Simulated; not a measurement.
NdSb: competing structures

Method: DFT PBE, scalar-relativistic, plane waves, PAW, and for the lanthanide a 4f-in-core norm-conserving potential. All cells share a 660 eV cutoff and Γ-centred k meshes spaced at most about 0.3 Å⁻¹ (about 0.25 or finer for metals, 2π included). No spin polarisation.

Formation energies are uncorrected and refer to the elements' standard structures at the same level.

These are static total energies at zero pressure. Larger cells and other orderings weren't all tried, so the list isn't exhaustive. These runs have no spin–orbit coupling, which can matter for Sb.

Invented guesses and database cells were relaxed alike, and ends that match in structure were merged. ΔE counts from the first row. Coordination counts Sb atoms around Nd (those within 1.25 times the shortest such distance or 1.15 times the sum of covalent radii, 1.27 where that leaves under three; a plus sign parts nearer from farther groups). The ends were matched against large subsets of the Crystallography Open Database and the Materials Project, so a missing match doesn't prove that a structure is unreported.

```
#                reached from                                       type and space group  atoms  Å³/atom  coordination  ΔE (meV/atom)  gap on mesh (eV)  in databases
1  a cell as deposited in COD                                 rock salt, Fm-3m (No. 225)      2     32.5          Nd 6              0              0.00           COD
2        BaPd type (P6_3/mmc)                   anti-nickel arsenide, P6_3/mmc (No. 194)      4     32.1          Nd 6            113              0.00      no match
3        CaTe type (P6_3/mmc)                        nickel arsenide, P6_3/mmc (No. 194)      4     33.7          Nd 6            126              0.00      no match
4             CrB type (Cmcm)                                              Cmcm (No. 63)      4     30.9        Nd 5+2            142              0.00      no match
5  a cell as deposited in COD  tetragonally distorted caesium chloride, P4/mmm (No. 123)      2     28.9          Nd 8            266              0.00           COD
```

The lowest: Space group Fm-3m (No. 225), cubic, a = 6.385 Å. Nd is surrounded by 6 Sb at 3.19 Å; Sb has 6 Nd at 3.19 Å. Its energy over the elements is −1.20 eV/atom. It is a structure that the Crystallography Open Database (COD) lists.

```
Nd Sb
1.0
     0.00000    3.19267    3.19267
     3.19267    0.00000    3.19267
     3.19267    3.19267    0.00000
Nd Sb
1 1
Direct
  0.00000 0.00000 0.00000
  0.50000 0.50000 0.50000
```

The second: Space group P6_3/mmc (No. 194), hexagonal, a = 4.658 Å, c = 6.836 Å. Nd is surrounded by 6 Sb at 3.19 Å; Sb is surrounded by 6 Nd at 3.19 Å and 2 Sb at 3.42 Å. Counting Sb atoms around Nd, the first and the second both have Nd 6. Cells relaxed within their symmetry can be saddle points.

Space group P6_3/mmc (No. 194). a = 4.658 Å, b = 4.658 Å, c = 6.836 Å, α = 90.00°, β = 90.00°, γ = 120.00°
| atom | site | symmetry | x | y | z |
| --- | --- | --- | --- | --- | --- |
| Nd | 2c | -6m2 | 0.6667 | 0.3333 | 0.7500 |
| Sb | 2a | -3m. | 0.0000 | 0.0000 | 0.5000 |

Some types were kept out of the candidates beforehand, so the set may lack a known form.

The lanthanide is trivalent by construction, without f bands, f moments or other valences. The reference runs of the other elements, and any phases without the lanthanide, used 420 eV, which shifts energies against them by under 10 meV/atom. The lanthanide's reference is the lowest of its hcp, dhcp and fcc cells.
